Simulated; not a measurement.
Single points with r2SCAN, PAW, spin-restricted, at the geometries given.

Task: Which of them gave these results: no gap, pressure -1.4 GPa, largest force 0.00 eV/Å, largest positive Bader charge +0.61 e?
A.
ZnBr (500 eV, 10×10×10 mesh on the cell that ran, as a rule the primitive one, fermi-dirac 0.1 eV)
Space group Fm-3m (No. 225). a = 5.850 Å, b = 5.850 Å, c = 5.850 Å, α = 90.00°, β = 90.00°, γ = 90.00°
```
atom  site  symmetry       x       y       z
  Br    4b      m-3m  0.5000  0.0000  0.0000
  Zn    4a      m-3m  0.0000  0.0000  0.0000
```
B.
HIO (500 eV, 5×5×2 mesh on the cell that ran, as a rule the primitive one, cold 0.2782 eV)
```cif
data_structure
_symmetry_space_group_name_H-M 'P 1'
_symmetry_Int_Tables_number 1
_cell_length_a 3.7002
_cell_length_b 3.6822
_cell_length_c 8.4766
_cell_angle_alpha 91.231
_cell_angle_beta 89.032
_cell_angle_gamma 89.721
_cell_volume 115.45
loop_
_atom_site_label
_atom_site_type_symbol
_atom_site_fract_x
_atom_site_fract_y
_atom_site_fract_z
_atom_site_occupancy
I1 I 0.21210 0.20637 0.63554 1
I2 I 0.75719 0.72512 0.33373 1
H1 H 0.25972 0.28713 0.23728 1
H2 H 0.79611 0.73524 0.78291 1
O1 O 0.79233 0.26779 0.97309 1
O2 O 0.28330 0.73303 0.00770 1
```
C.
Be (500 eV, 14×14×14 mesh on the cell that ran, as a rule the primitive one, fermi-dirac 0.0112 eV)
```
Be
1.0
    -1.37387    1.37387    1.13340
     1.37387   -1.37387    1.13340
     1.37387    1.37387   -1.13340
Be
1
Cartesian
  0.0000 0.0000 0.0000
```

Result: A. The others gave HIO: no gap, -9.5 GPa; Be: no gap, -5.3 GPa.

Origins: HIO, a known structure type with other elements, at an estimated volume; Be, a known structure type with other elements, at an estimated volume; ZnBr, a known structure type with other elements, at an estimated volume. Caveats for one or more cells: many states at the Fermi level without spin polarisation, so a magnetic state may lie lower; the k mesh is coarse if the cell is a metal; wide smearing.

Run times: 3 timed runs behind this took 17 to 39 s of wall time each, on one thread (processor not recorded). The program was a development build.
